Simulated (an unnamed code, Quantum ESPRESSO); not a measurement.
# Tuning the work function of Ti(0001), part 6 of 9

Aim: how a monolayer of each of several elements shifts the work function of Ti(0001).

Quantum ESPRESSO 7.5; plane-wave DFT, PBE, GBRV ultrasoft pseudopotentials; geometry by the unnamed code with PAW datasets.

So far. Step 7 (Projections on atomic orbitals, P overlayer): The atomic orbitals miss 2.6 % of the occupied states, so charges and projections are rough. Step 8 (Geometry from the unnamed code, As overlayer): The relaxation lowers the energy by 3 meV an atom. Held were the atoms numbered 1 and 2; the forces quoted are those on the free ones.

## 9. Ground state, As overlayer

Level of this step: plane-wave DFT, PBE, GBRV ultrasoft pseudopotentials (Quantum ESPRESSO 7.5).

Contents of As.esm.in:

```
&control
  prefix = 'As.esm'
  outdir = './out'
  pseudo_dir = './pseudo'
  calculation = 'scf'
  tprnfor = .true.
/
&system
  ibrav = 0
  nat = 5
  ntyp = 2
  ecutwfc = 40
  ecutrho = 200
  occupations = 'smearing'
  smearing = 'mv'
  degauss = 0.02
  assume_isolated = 'esm'
  esm_bc = 'bc1'
/
&electrons
  conv_thr = 1e-07
  mixing_beta = 0.4
  electron_maxstep = 120
  mixing_mode = 'local-TF'
/
ATOMIC_SPECIES
  Ti  47.8670  ti_pbe_v1.4.uspp.F.UPF
  As  74.9216  as_pbe_v1.uspp.F.UPF
CELL_PARAMETERS angstrom
  2.95000000002073 0.00000000000000 0.00000000000000
  1.47500000001037 2.55477494118205 0.00000000000000
  0.00000000000000 0.00000000000000 26.02690000000000
ATOMIC_POSITIONS crystal
  Ti  0.666666666667 0.666666666667 -0.176176739117
  Ti  -0.000000000000 -0.000000000000 -0.086181388117
  Ti  0.666666666667 0.666666666667 0.005149012166
  Ti  -0.000000000000 -0.000000000000 0.092463315751
  As  0.333333333333 0.333333333333 0.176176739117
K_POINTS automatic
  12 12 1 0 0 0
```

Started as:

```sh
OMP_NUM_THREADS=1 mpirun -n 2 pw.x -nk 2 -in As.esm.in > As.esm.out
```

The program printed:

```text
[banner, memory and clock lines left out]
Program PWSCF v.7.5 starts

          URL

     Message from routine setup:
     using ibrav=0 with symmetry is DISCOURAGED, use correct ibrav instead

     G-vector sticks info

     bravais-lattice index     =            0
     lattice parameter (alat)  =       5.5747  a.u.
     unit-cell volume          =    1323.7126 (a.u.)^3
     number of atoms/cell      =            5
     number of atomic types    =            2
     number of electrons       =        53.00
     number of Kohn-Sham states=           32
     kinetic-energy cutoff     =      40.0000  Ry
     charge density cutoff     =     200.0000  Ry
     scf convergence threshold =      1.0E-07
     mixing beta               =       0.4000
     number of iterations used =            8  local-TF  mixing
     Exchange-correlation= SLA  PW   PBE  PBE
                           (   1   4   3   4   0   0   0)

     Effective Screening Medium Method
     Boundary Conditions: Vacuum-Slab-Vacuum
     total charge in unit cell        =   0.0000
     grid points for fit at edges     =        4

     celldm(1)=   5.574692  celldm(2)=   0.000000  celldm(3)=   0.000000
     celldm(4)=   0.000000  celldm(5)=   0.000000  celldm(6)=   0.000000

     crystal axes: (cart. coord. in units of alat)
               a(1) = (   1.000000   0.000000   0.000000 )
               a(2) = (   0.500000   0.866025   0.000000 )
               a(3) = (   0.000000   0.000000   8.822678 )

     reciprocal axes: (cart. coord. in units 2 pi/alat)
               b(1) = (  1.000000 -0.577350  0.000000 )
               b(2) = (  0.000000  1.154701  0.000000 )
               b(3) = (  0.000000  0.000000  0.113344 )

     PseudoPot. # 1 for Ti read from file:
     ./pseudo/ti_pbe_v1.4.uspp.F.UPF
     Pseudo is Ultrasoft + core correction, Zval = 12.0
     Generated by new atomic code, or converted to UPF format
     Using radial grid of  851 points,  6 beta functions with:
                l(1) =   0
                l(2) =   0
                l(3) =   1
                l(4) =   1
                l(5) =   2
                l(6) =   2
     Q(r) pseudized with  6 coefficients,  rinner =    1.000   1.000   1.000
                                                       1.000   1.000

     PseudoPot. # 2 for As read from file:
     ./pseudo/as_pbe_v1.uspp.F.UPF
     Pseudo is Ultrasoft + core correction, Zval =  5.0
     Generated by new atomic code, or converted to UPF format
     Using radial grid of  875 points,  6 beta functions with:
                l(1) =   0
                l(2) =   0
                l(3) =   1
                l(4) =   1
                l(5) =   2
                l(6) =   2
     Q(r) pseudized with  8 coefficients,  rinner =    1.300   1.300   1.300
                                                       1.300   1.300

     atomic species   valence    mass     pseudopotential
     Ti               12.00    47.86700     Ti( 1.00)
     As                5.00    74.92160     As( 1.00)

      6 Sym. Ops. (no inversion) found

   Cartesian axes

     site n.     atom                  positions (alat units)
         1        Ti     tau(   1) = (   1.0000000   0.5773503  -1.5543506  )
         2        Ti     tau(   2) = (  -0.0000000  -0.0000000  -0.7603506  )
         3        Ti     tau(   3) = (   1.0000000   0.5773503   0.0454281  )
         4        Ti     tau(   4) = (   0.0000000   0.0000000   0.8157741  )
         5        As     tau(   5) = (   0.5000000   0.2886751   1.5543506  )

     number of k points=    19  Marzari-Vanderbilt smearing, width (Ry)=  0.0200
                       cart. coord. in units 2pi/alat
        k(    1) = (   0.0000000   0.0000000   0.0000000), wk =   0.0138889
        k(    2) = (   0.0000000   0.0962250   0.0000000), wk =   0.0833333
        k(    3) = (   0.0000000   0.1924501   0.0000000), wk =   0.0833333
        k(    4) = (   0.0000000   0.2886751   0.0000000), wk =   0.0833333
        k(    5) = (   0.0000000   0.3849002   0.0000000), wk =   0.0833333
        k(    6) = (   0.0000000   0.4811252   0.0000000), wk =   0.0833333
        k(    7) = (   0.0000000  -0.5773503   0.0000000), wk =   0.0416667
        k(    8) = (   0.0833333   0.1443376   0.0000000), wk =   0.0833333
        k(    9) = (   0.0833333   0.2405626   0.0000000), wk =   0.1666667
        k(   10) = (   0.0833333   0.3367877   0.0000000), wk =   0.1666667
        k(   11) = (   0.0833333   0.4330127   0.0000000), wk =   0.1666667
        k(   12) = (   0.0833333  -0.6254628   0.0000000), wk =   0.1666667
        k(   13) = (   0.1666667   0.2886751   0.0000000), wk =   0.0833333
        k(   14) = (   0.1666667   0.3849002   0.0000000), wk =   0.1666667
        k(   15) = (   0.1666667  -0.6735753   0.0000000), wk =   0.1666667
        k(   16) = (   0.1666667  -0.5773503   0.0000000), wk =   0.0833333
        k(   17) = (   0.2500000  -0.7216878   0.0000000), wk =   0.0833333
        k(   18) = (   0.2500000  -0.6254628   0.0000000), wk =   0.1666667
        k(   19) = (   0.3333333  -0.5773503   0.0000000), wk =   0.0277778

     Dense  grid:    63437 G-vectors     FFT dimensions: (  25,  25, 225)

     Smooth grid:    45343 G-vectors     FFT dimensions: (  24,  24, 200)

     Check: negative core charge=   -0.000003

     Initial potential from superposition of free atoms

     starting charge      48.9996, renormalised to      53.0000

     negative rho (up, down):  9.452E-03 0.000E+00
     Starting wfcs are   44 randomized atomic wfcs

     Self-consistent Calculation

     iteration #  1     ecut=    40.00 Ry     beta= 0.40
     Davidson diagonalization with overlap
     c_bands:  2 eigenvalues not converged
     c_bands:  3 eigenvalues not converged
     c_bands:  3 eigenvalues not converged
     c_bands:  3 eigenvalues not converged
     c_bands:  3 eigenvalues not converged
     c_bands:  1 eigenvalues not converged
     c_bands:  3 eigenvalues not converged
     c_bands:  3 eigenvalues not converged
     ethr =  1.00E-02,  avg # of iterations = 18.7

     negative rho (up, down):  6.172E-02 0.000E+00

     total energy              =    -532.88989542 Ry
     estimated scf accuracy    <     496.96712491 Ry

     iteration #  2     ecut=    40.00 Ry     beta= 0.40
     Davidson diagonalization with overlap
     ethr =  1.00E-02,  avg # of iterations =  2.1

     negative rho (up, down):  1.509E-01 0.000E+00

     total energy              =    -518.13242849 Ry
     estimated scf accuracy    <     377.95180632 Ry

     iteration #  3     ecut=    40.00 Ry     beta= 0.40
[...]
k = 0.0000 0.0962 0.0000 (  5701 PWs)   bands (ev):

   -61.7390 -61.5426 -61.5157 -61.4351 -38.1596 -38.0131 -37.7839 -37.7330
   -37.7183 -37.5656 -37.5563 -37.5375 -37.5119 -37.5102 -37.4616 -37.4397
   -17.6981 -10.3360  -9.5851  -8.6078  -7.5656  -6.4321  -4.9347  -4.6151
    -4.4496  -4.2421  -4.2010  -4.0312  -3.9628  -3.8995  -3.8503  -3.8150

          k = 0.0000 0.1925 0.0000 (  5696 PWs)   bands (ev):

   -61.7259 -61.5271 -61.5033 -61.4266 -38.1352 -37.9947 -37.8442 -37.7697
   -37.7382 -37.6370 -37.6305 -37.5593 -37.5331 -37.5319 -37.5187 -37.4538
   -17.2690  -9.7989  -9.0885  -8.1710  -7.1444  -6.2220  -5.1986  -4.9871
    -4.7051  -4.5668  -4.5145  -4.2125  -3.9242  -3.7094  -3.6960  -3.6547

          k = 0.0000 0.2887 0.0000 (  5682 PWs)   bands (ev):

   -61.7080 -61.5057 -61.4859 -61.4154 -38.1057 -37.9821 -37.9383 -37.8237
   -37.7653 -37.7351 -37.7132 -37.6023 -37.5892 -37.5583 -37.5390 -37.4737
   -16.5710  -8.9963  -8.3689  -7.6100  -6.7089  -6.1710  -5.5754  -5.5194
    -5.2733  -4.9102  -4.7607  -4.3696  -4.0857  -3.9029  -3.7107  -3.4848

          k = 0.0000 0.3849 0.0000 (  5658 PWs)   bands (ev):

   -61.6900 -61.4845 -61.4673 -61.4050 -38.0934 -38.0569 -37.9559 -37.9055
   -37.8255 -37.7922 -37.7682 -37.6404 -37.6188 -37.5841 -37.5640 -37.4941
   -15.6479  -8.1451  -7.7524  -7.5503  -7.0852  -6.4761  -6.0720  -5.7856
    -5.4805  -5.1014  -4.7423  -4.2983  -4.0398  -3.9424  -3.9144  -3.5375

          k = 0.0000 0.4811 0.0000 (  5634 PWs)   bands (ev):

   -61.6768 -61.4694 -61.4522 -61.3983 -38.1463 -38.0867 -37.9848 -37.9600
   -37.8807 -37.8118 -37.7749 -37.6536 -37.6403 -37.6026 -37.5902 -37.5092
   -14.6430  -9.3774  -7.3949  -7.1584  -6.9037  -6.6463  -6.2377  -5.8606
    -5.5545  -5.2161  -4.5819  -4.0798  -3.9423  -3.8487  -3.6390  -3.6329

          k = 0.0000-0.5774 0.0000 (  5652 PWs)   bands (ev):

   -61.6719 -61.4641 -61.4462 -61.3962 -38.1736 -38.0967 -38.0094 -37.9715
   -37.8959 -37.8189 -37.7678 -37.6566 -37.6482 -37.6094 -37.6029 -37.5148
   -14.0897 -10.1659  -7.1828  -7.0629  -6.8019  -6.7732  -6.2774  -5.8314
    -5.4990  -5.3008  -4.5157  -4.1410  -3.8181  -3.7312  -3.6817  -3.3223

          k = 0.0833 0.1443 0.0000 (  5679 PWs)   bands (ev):

   -61.7301 -61.5320 -61.5073 -61.4293 -38.1428 -38.0002 -37.8206 -37.7603
   -37.7331 -37.6127 -37.6047 -37.5588 -37.5311 -37.5172 -37.4996 -37.4528
   -17.4112  -9.9730  -9.2482  -8.3078  -7.2717  -6.2768  -5.0964  -4.8936
    -4.5799  -4.4973  -4.4516  -4.1649  -3.8726  -3.7603  -3.7564  -3.6865

          k = 0.0833 0.2406 0.0000 (  5695 PWs)   bands (ev):

   -61.7146 -61.5135 -61.4923 -61.4194 -38.1155 -37.9811 -37.9019 -37.8003
   -37.7604 -37.6905 -37.6832 -37.6038 -37.5644 -37.5496 -37.5258 -37.4751
   -16.8469  -9.2969  -8.6320  -7.7938  -6.8010  -6.0983  -5.4296  -5.1769
    -5.1334  -4.8506  -4.6498  -4.3503  -4.0248  -3.8319  -3.6394  -3.5099

          k = 0.0833 0.3368 0.0000 (  5658 PWs)   bands (ev):

   -61.6966 -61.4922 -61.4743 -61.4087 -38.0918 -38.0143 -37.9511 -37.8663
   -37.8023 -37.7759 -37.7482 -37.6440 -37.6005 -37.5887 -37.5460 -37.4987
   -16.0319  -8.4285  -7.8760  -7.3090  -6.7623  -6.3040  -5.9317  -5.6716
    -5.3966  -5.0964  -4.9105  -4.4575  -4.1460  -4.1062  -3.8156  -3.5361

          k = 0.0833 0.4330 0.0000 (  5637 PWs)   bands (ev):

   -61.6810 -61.4741 -61.4572 -61.4003 -38.1111 -38.0736 -37.9599 -37.9370
   -37.8595 -37.8187 -37.7727 -37.6667 -37.6292 -37.6196 -37.5688 -37.5185
   -15.0443  -8.5324  -7.5588  -7.2167  -6.8974  -6.4696  -6.1393  -5.8071
    -5.5311  -5.1830  -4.7349  -4.3393  -4.2534  -4.0115  -3.9495  -3.5779

          k = 0.0833-0.6255 0.0000 (  5638 PWs)   bands (ev):

   -61.6720 -61.4641 -61.4462 -61.3962 -38.1574 -38.0878 -37.9938 -37.9623
   -37.8876 -37.8386 -37.7647 -37.6788 -37.6444 -37.6379 -37.5856 -37.5299
   -14.1678  -9.8381  -7.1217  -6.9785  -6.7374  -6.6247  -6.2202  -5.8008
    -5.5232  -5.2613  -4.5826  -4.4269  -4.2045  -3.9100  -3.6979  -3.4573

          k = 0.1667 0.2887 0.0000 (  5665 PWs)   bands (ev):

   -61.6990 -61.4951 -61.4768 -61.4101 -38.0928 -37.9912 -37.9481 -37.8519
   -37.8023 -37.7568 -37.7368 -37.6538 -37.6044 -37.5773 -37.5382 -37.5119
   -16.1629  -8.5360  -7.9565  -7.3036  -6.4729  -6.0307  -5.8783  -5.5886
    -5.3780  -5.1929  -4.9519  -4.5022  -4.2371  -4.1685  -3.8619  -3.5868

          k = 0.1667 0.3849 0.0000 (  5647 PWs)   bands (ev):

   -61.6834 -61.4769 -61.4600 -61.4015 -38.0855 -38.0495 -37.9458 -37.9073
   -37.8554 -37.8152 -37.7671 -37.6884 -37.6481 -37.6119 -37.5585 -37.5436
   -15.2655  -7.7318  -7.5130  -7.2219  -6.7890  -6.3166  -5.9053  -5.6657
    -5.5052  -5.3056  -5.1004  -4.8826  -4.5304  -4.3068  -3.9365  -3.6746

          k = 0.1667-0.6736 0.0000 (  5625 PWs)   bands (ev):

   -61.6720 -61.4641 -61.4463 -61.3961 -38.1181 -38.0687 -37.9579 -37.9429
   -37.8886 -37.8560 -37.7646 -37.7156 -37.6840 -37.6383 -37.5772 -37.5629
   -14.3065  -9.0107  -6.9752  -6.7654  -6.5701  -6.3782  -6.0823  -5.7540
    -5.6567  -5.3878  -5.1029  -4.7662  -4.5321  -4.2991  -4.0652  -3.5355

          k = 0.1667-0.5774 0.0000 (  5626 PWs)   bands (ev):

   -61.6678 -61.4596 -61.4408 -61.3944 -38.1357 -38.0735 -37.9736 -37.9471
   -37.8958 -37.8735 -37.7541 -37.7287 -37.6995 -37.6476 -37.5850 -37.5696
   -13.7949  -9.7153  -6.7801  -6.6705  -6.4823  -6.4024  -6.0888  -5.8154
    -5.6661  -5.4210  -5.1209  -4.6720  -4.5400  -4.2786  -4.0078  -3.4557

          k = 0.2500-0.7217 0.0000 (  5648 PWs)   bands (ev):

   -61.6720 -61.4641 -61.4463 -61.3960 -38.0935 -38.0558 -37.9465 -37.9351
   -37.8943 -37.8478 -37.7706 -37.7340 -37.7034 -37.6404 -37.5853 -37.5712
   -14.3690  -8.3307  -6.9244  -6.7127  -6.5378  -6.4369  -6.0580  -5.8580
    -5.6295  -5.4537  -5.1980  -5.0586  -4.6115  -4.5706  -4.1352  -3.5662

          k = 0.2500-0.6255 0.0000 (  5637 PWs)   bands (ev):

   -61.6654 -61.4570 -61.4376 -61.3934 -38.0937 -38.0551 -37.9714 -37.9298
   -37.9131 -37.8592 -37.7807 -37.7663 -37.7289 -37.6719 -37.5960 -37.5856
   -13.6309  -9.0381  -7.2121  -6.4121  -6.3549  -6.1993  -6.0836  -5.9483
    -5.7292  -5.4125  -5.2335  -4.8139  -4.7488  -4.5706  -4.3386  -3.5969

          k = 0.3333-0.5774 0.0000 (  5646 PWs)   bands (ev):

   -61.6630 -61.4545 -61.4343 -61.3925 -38.0497 -38.0468 -38.0281 -37.9014
   -37.8976 -37.8692 -37.8117 -37.7912 -37.7281 -37.7000 -37.6019 -37.5914
   -13.3422  -8.4633  -8.3744  -6.2207  -6.0293  -5.9868  -5.9661  -5.9661
    -5.8495  -5.4594  -5.3167  -4.8217  -4.7330  -4.6911  -4.5039  -3.6692

     the Fermi energy is    -4.7783 ev

!    total energy              =    -517.22840326 Ry
     estimated scf accuracy    <          8.8E-09 Ry
     smearing contrib. (-TS)   =       0.00046800 Ry
     internal energy E=F+TS    =    -517.22887126 Ry

     The total energy is F=E-TS. E is the sum of the following terms:
     one-electron contribution =    8446.16317356 Ry
     hartree contribution      =   -4238.67780074 Ry
     xc contribution           =    -103.56942928 Ry
     ewald contribution        =   -4621.14481479 Ry

     convergence has been achieved in  80 iterations

     negative rho (up, down):  5.966E-03 0.000E+00

     Forces acting on atoms (cartesian axes, Ry/au):

     atom    1 type  1   force =    -0.00000000   -0.00000000    0.02465597
     atom    2 type  1   force =     0.00000000    0.00000000   -0.02434402
     atom    3 type  1   force =     0.00000000    0.00000000    0.00175578
     atom    4 type  1   force =     0.00000000    0.00000000   -0.00393878
     atom    5 type  2   force =     0.00000000    0.00000000    0.00203223

     Total force =     0.034975     Total SCF correction =     0.000491

     XML data file, charge density, pseudopotentials, collected wavefunctions

Note: The following floating-point exceptions are signalling: IEEE_DIVIDE_BY_ZERO IEEE_UNDERFLOW_FLAG
Note: The following floating-point exceptions are signalling: IEEE_DIVIDE_BY_ZERO IEEE_UNDERFLOW_FLAG
```

Hardware: 2 MPI ranks of Arm Neoverse V2, shared host.

This step gave:

* free energy: -7037.2509 eV
* Fermi energy: -4.778 eV
* vacuum line at the lower end of the cell, over the Fermi level: 4.444 eV
* vacuum line at the upper end of the cell, over the Fermi level: 5.112 eV

The potential energy, planar mean oscillates, so the rows of the table below give means over windows of 2.43 Å about each position, cut where the curve ends. Its maxima inside the range that stand out by 2 % of the span (Å: eV): -3.5: -0.215, -1.0: -0.177, 1.3: -0.592, 3.5: -1.11, 4.6: 36.7. Its minima: -4.6: -19.5, -2.2: -19.3, 0.1: -19.3, 2.4: -19.3, 3.9: -3.60, 5.3: -2.34.

Electrostatic potential energy of an electron; zero at the Fermi level. Potential energy, planar mean against z; means over each step:

```csv
z (Å),"potential energy, planar mean (eV)"
-11.75,4.44
-9.32,4.44
-6.89,3.56
-4.46,-8.51
-2.03,-8.33
0.40,-8.45
2.83,-8.64
5.26,11.1
7.69,5.07
10.12,5.11
12.55,5.11
```

The covered face stands at 5.11 eV against 4.41 eV when clean.

Inside the slab this potential holds the local part of the pseudopotentials, which can be repulsive at the nuclei; only its value in the vacuum has a meaning of its own.

(Part 6 of 9 ends here.)

[Logs are printed without paths, hosts, clocks, repeated set-up lines and the standing remarks that a program may print on its own settings, such as how far it seeks lower states.]

[Hosts, paths, dates, database ids (printed as entryN), source tags and the programs' standing remarks are cut or masked in the printed files.]

[Maps of the electrostatic potential energy from the unnamed code leave out the sawtooth potential of an applied field or a dipole correction, so their vacuum need not be flat; planar profiles and work functions include it.]
